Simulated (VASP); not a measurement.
# PbS: nudged elastic band

PbS, Cmc2_1 (no. 36), 4 atoms in the cell. PBE, nudged elastic band; PAW potentials Pb_d, S (PBE set).

Path: polar cell switched through its nonpolar parent at fixed lattice; Moving images: 3.

## Input

INCAR.step1:
```
PREC = Normal
ENCUT = 300
EDIFF = 1E-6
ISMEAR = 0
SIGMA = 0.05
LREAL = F
LASPH = T
NELM = 100
ALGO = Normal
LWAVE = F
LCHARG = F
IBRION = 2
NSW = 100
ISIF = 2
EDIFFG = -0.02
POTIM = 0.5
KPAR = 6
```

INCAR.step3, as INCAR.step1 but for:
```
- IBRION = 2
- ISIF = 2
- POTIM = 0.5
- KPAR = 6
+ IBRION = 1
+ POTIM = 0.3
+ SPRING = -5
+ IMAGES = 3
+ KPAR = 2
```

KPOINTS:
```
k-points
0
Gamma
  6 6 3
```

00/POSCAR:
```
PbS
1.0
    2.0569418400     -3.5658292650      0.0000000000
    2.0569418400      3.5658292650      0.0000000000
    0.0000000000      0.0000000000      7.5599447400
Pb S
2 2
Direct
    0.9991531766      0.0008468234      0.0147672762
    0.0008468234      0.9991531766      0.5147672762
    0.3327637791      0.6672362209      0.8060327238
    0.6672362209      0.3327637791      0.3060327238
```

01/POSCAR:
```
PbS
1.0
    2.0569418400     -3.5658292650      0.0000000000
    2.0569418400      3.5658292650      0.0000000000
    0.0000000000      0.0000000000      7.5599447400
Pb S
2 2
Direct
    0.9994975252      0.0005024748      0.0250840603
    0.0005024748      0.9994975252      0.5250840603
    0.3328326601      0.6671673399      0.7957159397
    0.6671673399      0.3328326601      0.2957159397
```

02/POSCAR:
```
PbS
1.0
    2.0569418400     -3.5658292650      0.0000000000
    2.0569418400      3.5658292650      0.0000000000
    0.0000000000      0.0000000000      7.5599447400
Pb S
2 2
Direct
    0.9998418738      0.0001581262      0.0354008444
    0.0001581262      0.9998418738      0.5354008444
    0.3329015411      0.6670984589      0.7853991556
    0.6670984589      0.3329015411      0.2853991556
```

03/POSCAR:
```
PbS
1.0
    2.0569418400     -3.5658292650      0.0000000000
    2.0569418400      3.5658292650      0.0000000000
    0.0000000000      0.0000000000      7.5599447400
Pb S
2 2
Direct
    1.0001862224     -0.0001862224      0.0457176285
   -0.0001862224      1.0001862224      0.5457176285
    0.3329704221      0.6670295779      0.7750823715
    0.6670295779      0.3329704221      0.2750823715
```

04/POSCAR:
```
PbS
1.0
    2.0569418400     -3.5658292650      0.0000000000
    2.0569418400      3.5658292650      0.0000000000
    0.0000000000      0.0000000000      7.5599447400
Pb S
2 2
Direct
    1.0005305710     -0.0005305710      0.0560344127
   -0.0005305710      1.0005305710      0.5560344127
    0.3330393030      0.6669606970      0.7647655873
    0.6669606970      0.3330393030      0.2647655873
```

POSCAR.step1:
```
PbS
1.0
    2.0569418400     -3.5658292650      0.0000000000
    2.0569418400      3.5658292650      0.0000000000
    0.0000000000      0.0000000000      7.5599447400
Pb S
2 2
Direct
    0.9989683400      0.0010316600      0.0132681900
    0.0010316600      0.9989683400      0.5132681900
    0.3328545200      0.6671454800      0.8075318100
    0.6671454800      0.3328545200      0.3075318100
```

POSCAR.step2:
```
PbS
1.0
    2.0569418400     -3.5658292650      0.0000000000
    2.0569418400      3.5658292650      0.0000000000
    0.0000000000      0.0000000000      7.5599447400
Pb S
2 2
Direct
    1.0072216200      0.0051583000     -0.0132681900
    0.0051583000      1.0072216200      0.4867318100
    0.3400021066      0.6723778134      0.6924681900
    0.6723778134      0.3400021066      0.1924681900
```

Commands (each step's output is kept before the next begins):
```
cat potpaw_PBE.64/Pb_d/POTCAR potpaw_PBE.64/S/POTCAR > POTCAR
cp INCAR.step1 INCAR
cp POSCAR.step1 POSCAR
mpirun -np 6 vasp_std > vasp.out
cp POSCAR.step2 POSCAR
mpirun -np 6 vasp_std > vasp.out
# 00 and 04 hold the relaxed ends; the images between are interpolated (pair-distance (IDPP))
cp INCAR.step3 INCAR
mpirun -np 6 vasp_std > vasp.out
```

## Result

- Barrier (eV): 0.041
- Barrier of the reverse step (eV): 0.041
- Energy of the second end over the first (eV): 0.000
- Top of the path (share of its length): 0.50
- Length of the path (Å): 0.62
- Steps of the band: 1
- Ionic steps, all stages: 7
- Electronic steps, all stages: 88

Energy along the relaxed band:

| Image | Distance along the path (Å) | Energy above the first end (eV) | Slope along the path (eV/Å) | Largest force across the path (eV/Å) |
|---|---|---|---|---|
| 0 | 0.000 | 0.000 | relaxed end |  |
| 1 | 0.156 | 0.021 | 0.207 | 0.007 |
| 2 | 0.312 | 0.041 | 0.000 | 0.007 |
| 3 | 0.468 | 0.021 | -0.207 | 0.004 |
| 4 | 0.624 | 0.000 | relaxed end |  |

The two ends have the same energy within 0.01 eV.

Limits: the first guess already met the force threshold, so the band hardly moved.

VASP 6.6.1 took 52 s on 6 cores (Intel Xeon Platinum 8259CL @ 2.50GHz (Skylake/Cascade Lake)), a shared host.
